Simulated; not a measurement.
# Calculated field gradients at the nuclei for SrWO4

The cell is a COD entry (perhaps calculated rather than measured) (listed for 0.2 GPa) whose atoms were relaxed with PBE, the cell held.

```cif
data_SrWO4
_symmetry_space_group_name_H-M 'I4_1/a:1'
_symmetry_Int_Tables_number 88
_cell_length_a 5.3910
_cell_length_b 5.3910
_cell_length_c 11.8930
_cell_angle_alpha 90.000
_cell_angle_beta 90.000
_cell_angle_gamma 90.000
loop_
_atom_site_label
_atom_site_type_symbol
_atom_site_symmetry_multiplicity
_atom_site_Wyckoff_symbol
_atom_site_fract_x
_atom_site_fract_y
_atom_site_fract_z
Sr Sr 4 a 0.0000 0.5000 0.2500
W W 4 b 0.5000 0.0000 0.2500
O O 16 f 0.7370 0.8560 0.1666
```

One atom of each set is listed; the run and its k-mesh use a cell of 12 atoms with edges of 7.06, 7.06, 7.06 Å.

The numbers come from a DFT calculation (r2SCAN, plane waves and PAW, scalar-relativistic, 500 eV cutoff, Γ-centred 5×5×5 k-points, Fermi–Dirac smearing 0.02 eV).

C_Q = eQV_zz/h, which is 24.18 MHz for Q = 1 b and V_zz = 10²¹ V/m²; η = (V_xx − V_yy)/V_zz.

87Sr: I = 9/2, Q = 305.0 mb; O-17: I = 5/2, Q = -25.58 mb. Nuclear quadrupole moments: year-2017 set (Pyykkö).

| site | atoms | first shell | V_zz (10²¹ V/m²) | η | C_Q (MHz) |
| --- | --- | --- | --- | --- | --- |
| Sr | 2 | 8 O at 2.56–2.58 Å | -3.15 | 0.00 | -23.2 |
| W | 2 | 4 O at 1.79 Å | 11.90 | 0.00 | – |
| O | 8 | 1 W at 1.79 Å; also 2 Sr at 2.56–2.58 Å | 2.28 | 0.43 | -1.41 |

An axis of threefold or higher order runs through Sr and W, so V_zz lies along it and η is zero. At O V_zz points along its bond to W (within 6°).

W has no stable isotope with a ground-state quadrupole moment in the table, so no C_Q is given.

The largest force is 0.5 eV/Å, so the atoms aren't at the calculated equilibrium and relaxing them would move these values. Without spin–orbit coupling the gradients at and beside W can be off by some per cent, at some sites by more. The database entry as given showed forces above 3 eV/Å or a pressure above 30 GPa, though relaxing it moves no atom far.

Timing: the run behind this (12 atoms in its input) took 52 s (wall time) on one thread of Arm Neoverse V2. The command was `dft run input.yaml --threads 1 --pin off --max-ram 2560MiB --backend cpu --events-out ev --progress --plain --runs-dir out`. The host was shared, so the time is rough. The program was a development build.
